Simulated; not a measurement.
All numbers below come from DFT PBE, scalar-relativistic, plane waves, PAW. All cells share a 420 eV cutoff and Γ-centred k meshes spaced at most about 0.3 Å⁻¹ (2π included). No spin polarisation in the final relaxations.

Temperature and zero-point effects are left out.

Two relaxed structures of Be2ZnTe3:

A.

```
Be Zn Te
1.0
     4.12575    0.00000    0.00000
    -2.06288    3.57301    0.00000
     0.00000    0.00000   10.14577
Be Zn Te
2 1 3
Direct
  0.00000 0.00000 0.99262
  0.33333 0.66667 0.67399
  0.66667 0.33333 0.33632
  0.33333 0.66667 0.91601
  0.66667 0.33333 0.59776
  0.00000 0.00000 0.23331
```

B.

```
Be Zn Te
1.0
    -2.05601    2.05601    8.81640
     2.05601   -2.05601    8.81640
     2.05601    2.05601   -8.81640
Be Zn Te
2 1 3
Direct
  0.67120 0.67120 0.00000
  0.32880 0.32880 0.00000
  0.00000 0.00000 0.00000
  0.59356 0.09356 0.50000
  0.25000 0.75000 0.50000
  0.90644 0.40644 0.50000
```

Problem. Which form is favoured at zero pressure, and by what margin per atom?

Solution. B is lower, by 10 meV/atom. A has Be and Zn ordered on zinc blende sites, space group P3m1 (No. 156), 24.9 Å³/atom and a gap of 1.87 eV on its mesh; B has Be and Zn ordered on zinc blende sites, space group I-4m2 (No. 119), 24.8 Å³/atom and a gap of 1.99 eV. In A, Be on its first site has 4 Te at 2.44–2.51 Å; Zn is surrounded by 4 Te at 2.60–2.65 Å; around Te on its first site lie 4 Be at 2.46–2.51 Å; 3 more sites not described. In B, around Be lie 4 Te at 2.47–2.48 Å; Zn is surrounded by 4 Te at 2.64 Å; Te on a site of symmetry 2mm is surrounded by 2 Be at 2.47 Å and 2 Zn at 2.64 Å; 1 more site not described. Both come from invented guesses.

Spin–orbit coupling, which can matter for Te, is left out. Kohn–Sham gaps at this level usually fall short of measured ones. The missing spin–orbit coupling can work the other way here. Cells relaxed within their symmetry can be saddle points.

Of two of the runs behind this (PBE cell relaxation; inputs of 6 atoms), the shorter took 4.4 min of wall time and the longer 5.8 min, on one thread of Intel Xeon at 2.5 GHz (Skylake/Cascade Lake). Launch command: `dft run input.yaml --threads 1 --pin off --max-ram 2560MiB --backend cpu --events-out ev --progress --plain --runs-dir out`. The hosts were shared with other jobs. The program was a development build.
